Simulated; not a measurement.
InGaN2 as one 8-atom ordering (Cm) on the wurtzite lattice was put through the program (plane waves). Cell and atoms come from a relaxation with r2SCAN.

Structure:
```
CELL_PARAMETERS angstrom
6.21260 -1.67590 -0.04125
6.21260 1.67590 -0.04125
-2.76160 0.00000 5.15827
ATOMIC_POSITIONS crystal
Ga 0.99641 0.99641 0.33241
Ga 0.25492 0.25492 0.91706
N 0.81292 0.81292 0.13208
N 0.07322 0.07322 0.71624
In 0.50560 0.50560 0.83575
In 0.74581 0.74581 0.41497
N 0.31159 0.31159 0.66336
N 0.54952 0.54952 0.23814
```

What the program printed (shortened):
```
Pseudopotential: Ga, paw, valence charge 13, recommended cutoff 500 eV
Pseudopotential: N, paw, valence charge 5, recommended cutoff 500 eV
Pseudopotential: In, paw, valence charge 13, recommended cutoff 500 eV
Crystal: 8 atoms, lattice volume = 107.031 Å³
Basis set: ecut = 500 eV, 2717 PW (Γ)
Bands: 44, of which v1, the nominal top of the filled ones, is band 36 counted from 1 (35 counted from 0)
Symmetry: 2 space group operations
k-points: 76 of 144 (irreducible under 1 space group operation, time reversal used)
preconditioner: auto → Resta (q_TF=auto, 2.554 Å⁻¹)  ε∞=4.4  [insulator: Δε(μ)=0.808 eV  ℏωp=30.5 eV]
SCF 1 converged in 11 iterations: F = -20345.950455 eV  dr2 = 1.27e-11
SCF 1 converged in 5 iterations: F = -20345.764723 eV  dr2 = 2.85e-8
SCF converged after 11 iterations
Free energy (F): -20345.950455 eV
Fermi energy:    9.501816 eV
--- Dielectric response (ions clamped): 3 representative field directions + reference, inside a basis on a mesh of 1152 k-points ---
  ε∞ (high-frequency dielectric tensor):
        6.904595     0.000000     0.106532
        0.000000     6.721962     0.000000
        0.106532     0.000000     6.819706
  Born effective charges Z* (e; rows j = field, columns β = displacement):
    site 0:
         2.70094    0.00000    0.13734
         0.00000    2.78318    0.00000
         0.15837    0.00000    2.80169
    site 1:
         2.83742    0.00000    0.14413
         0.00000    2.73670    0.00000
         0.07957    0.00000    2.79518
    site 2:
        -2.85505    0.00000   -0.22489
         0.00000   -2.85621    0.00000
        -0.14221    0.00000   -2.73512
    site 3:
        -2.83894    0.00000   -0.16738
         0.00000   -2.58959    0.00000
        -0.20533    0.00000   -3.00072
    site 4:
         3.00735    0.00000    0.02982
         0.00000    2.78063    0.00000
         0.01614    0.00000    2.79256
    site 5:
         2.92555    0.00000   -0.02085
         0.00000    2.76265    0.00000
         0.02210    0.00000    2.79427
    site 6:
        -2.91656    0.00000    0.08929
         0.00000   -2.66296    0.00000
         0.04891    0.00000   -2.82275
    site 7:
        -2.86071    0.00000    0.01254
         0.00000   -2.95442    0.00000
         0.02244    0.00000   -2.62510
  ε∞ is read to err by 4.6e-2, Z* by 3.0e-2 e
```

Q: Write the input file that gave this output.

A:
```yaml
crystal:
  # lattice and atoms as above
kpoints:
  mp_grid: { grid: [6, 6, 4] }
hamiltonian:
  xc: r2scan
scf:
  occupations: { method: fixed }
dielectric: {}
```
The cutoff of 500 eV is the one that these potentials recommend for a meta-GGA. There is no exchange loop, so no exact exchange. A response with clamped ions alone is the dielectric block. Close relatives of this functional can't be ruled out from these lines alone. Keys that aren't typed take their defaults; thresholds and the kind of smearing can't be read off these lines.

Command: `dft run input.yaml --threads 4 --pin off --max-ram 6451MiB --backend cpu --events-out ev --progress --plain --runs-dir out`. It took 4.3 min on 4 threads of AMD EPYC 9B45 (Zen 5) (shared host), load about 0.1 per core; peak host memory 4.8 GiB.

Simulation only: spin-unpolarised, and no claim that this is the phase found in nature.
